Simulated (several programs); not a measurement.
**What each method gives for ZnBrI (Janus 1T monolayer)**

ZnBrI (Janus 1T monolayer), relaxed with r2SCAN in the unnamed code, was computed with several methods. In-plane lattice: a = 3.930 Å, b = 3.930 Å, γ = 120.0°; thickness between the outer nuclei 3.07 Å. Around Zn lie 3 Br at 2.68 Å and 3 I at 2.81 Å; around Br lie 3 Zn at 2.68 Å; around I lie 3 Zn at 2.81 Å. The structure was generated, not taken from experiment, and needn't be the ground state; spin polarisation is off.

```
Zn Br I
1.0
     3.93043    0.00000    0.00000
    -1.96522    3.40385    0.00000
     0.00000    0.00000   29.75312
Zn Br I
1 1 1
Direct
  0.00000 0.00000 0.30501
  0.33333 0.66667 0.35290
  0.66667 0.33333 0.24956
```
The sheet repeats along a and b alone.

Gaps and times are for a single point on this cell. Times are rough, from shared hosts (Arm Neoverse V1; Intel Xeon 6975P-C), and each method has its own mesh and cell size. PM6 (MOPAC), PM7 (MOPAC), GFN1-xTB (tblite), GFN2-xTB (tblite) treat a cluster of cells at its zone centre, which samples few k points: where these miss a band edge, the gap comes out too large for that reason alone. Gaps from k meshes are read at a limited set of points (mesh, symmetry points, PBE's band edges), so each method's own least gap may be somewhat smaller. xTB and the PM methods were fitted mostly to molecules, and can miss a solid's gap by electronvolts. Minimal bases can be far off for gaps. Times of the plane-wave rungs are withheld (a dash), since they come from other jobs, hosts and meshes; the meshes of hybrids and Hartree-Fock don't converge their gaps to the digits shown. GLLB-SC's gap includes the derivative discontinuity. d marks a direct gap, i an indirect one (no mark: not told apart), a dash a value that wasn't computed or didn't pass its checks.

```csv
method,kind,gap (eV),atoms computed,processor time
PM7 (MOPAC),semi-empirical,9.45,cluster,–
PM6 (MOPAC),semi-empirical,5.89,cluster,–
GFN1-xTB (tblite),tight binding,3.25,cluster,–
GFN2-xTB (tblite),tight binding,3.83,cluster,–
"light PBE (260 eV, its own mesh)",light plane-wave,2.22 i,3,5.5 s
PBE/single zeta (GPAW),small basis,2.90 d,3,–
LDA,semilocal,2.03 i,3,–
PBE,semilocal,2.19 i,3,–
r2SCAN,semilocal,2.64 i,3,–
GLLB-SC (GPAW),model potential,3.30,3,–
PBE+SOC,semilocal,1.84 i,3,–
PBE0,hybrid,3.91 i,3,–
HSE06,hybrid,3.22 i,3,–
LC-ωPBE,hybrid,7.94 i,3,–
Hartree-Fock,exact exchange,9.37 d,3,–
HSE06+SOC,hybrid,2.82 i,3,–
```

Against HSE06 (3.22 eV) the nearest gap at the points sampled is that of GFN1-xTB (tblite) (+0.03 eV) and the farthest that of PM7 (MOPAC) (+6.24 eV). HSE06 is only a yardstick of convenience, and nearness to it can be luck.

Only the rows marked +SOC include spin-orbit coupling.
